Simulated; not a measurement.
Theory: DFT PBE, scalar-relativistic, plane waves, PAW. Several structures of HfZrSe₄ were relaxed, and the powder pattern of one of them was computed from 10° to 70° in 2θ (λ = 1.5406 Å; lines under 1 % are left out).

Cu Kα1 powder pattern (kinematic, no thermal factors).
| 2θ (°) | relative intensity |
| --- | --- |
| 12.70 | 93 |
| 19.10 | 3 |
| 27.18 | 6 |
| 27.94 | 6 |
| 30.10 | 100 |
| 33.43 | 4 |
| 37.65 | 75 |
| 38.76 | 1 |
| 42.55 | 2 |
| 47.98 | 36 |
| 48.03 | 35 |
| 48.50 | 2 |
| 49.89 | 18 |
| 52.14 | 1 |
| 52.52 | 7 |
| 53.85 | 1 |
| 56.48 | 1 |
| 57.73 | 16 |
| 60.12 | 4 |
| 62.58 | 17 |
| 63.35 | 2 |
| 67.15 | 3 |

Task: Which structure gives it?
A.

```cif
data_structure
_symmetry_space_group_name_H-M 'P4/mmm'
_symmetry_Int_Tables_number 123
_cell_length_a 4.6524
_cell_length_b 4.6524
_cell_length_c 6.5860
_cell_angle_alpha 90.000
_cell_angle_beta 90.000
_cell_angle_gamma 90.000
_cell_volume 142.55
loop_
_atom_site_label
_atom_site_type_symbol
_atom_site_symmetry_multiplicity
_atom_site_Wyckoff_symbol
_atom_site_fract_x
_atom_site_fract_y
_atom_site_fract_z
_atom_site_occupancy
Zr1 Zr 1 d 0.50000 0.50000 0.50000 1
Hf1 Hf 1 a 0.00000 0.00000 0.00000 1
Se1 Se 4 i 0.50000 0.00000 0.75200 1
```

B.

```cif
data_structure
_symmetry_space_group_name_H-M 'P-3m1'
_symmetry_Int_Tables_number 164
_cell_length_a 3.7855
_cell_length_b 3.7855
_cell_length_c 13.9292
_cell_angle_alpha 90.000
_cell_angle_beta 90.000
_cell_angle_gamma 120.000
_cell_volume 172.86
loop_
_atom_site_label
_atom_site_type_symbol
_atom_site_symmetry_multiplicity
_atom_site_Wyckoff_symbol
_atom_site_fract_x
_atom_site_fract_y
_atom_site_fract_z
_atom_site_occupancy
Zr1 Zr 1 a 0.00000 0.00000 0.00000 1
Hf1 Hf 1 b 0.00000 0.00000 0.50000 1
Se1 Se 2 d 0.33333 0.66667 0.88594 1
Se2 Se 2 d 0.33333 0.66667 0.38727 1
```

C.

```cif
data_structure
_symmetry_space_group_name_H-M 'I-42m'
_symmetry_Int_Tables_number 121
_cell_length_a 5.6970
_cell_length_b 5.6970
_cell_length_c 13.5583
_cell_angle_alpha 90.000
_cell_angle_beta 90.000
_cell_angle_gamma 90.000
_cell_volume 440.05
loop_
_atom_site_label
_atom_site_type_symbol
_atom_site_symmetry_multiplicity
_atom_site_Wyckoff_symbol
_atom_site_fract_x
_atom_site_fract_y
_atom_site_fract_z
_atom_site_occupancy
Zr1 Zr 2 b 0.50000 0.50000 0.00000 1
Hf1 Hf 2 a 0.00000 0.00000 0.00000 1
Se1 Se 8 i 0.74850 0.74850 0.38544 1
```

Result: B. Its strongest line, at 2θ = 30.10°, has d = λ/(2 sin θ) = 2.966 Å and is the (1 0 2) reflection of the conventional P-3m1 cell with a = 3.786 Å, c = 13.929 Å. The others have their strongest lines at 38.7° (A); 25.7° (C).

The cells needn't be stable.
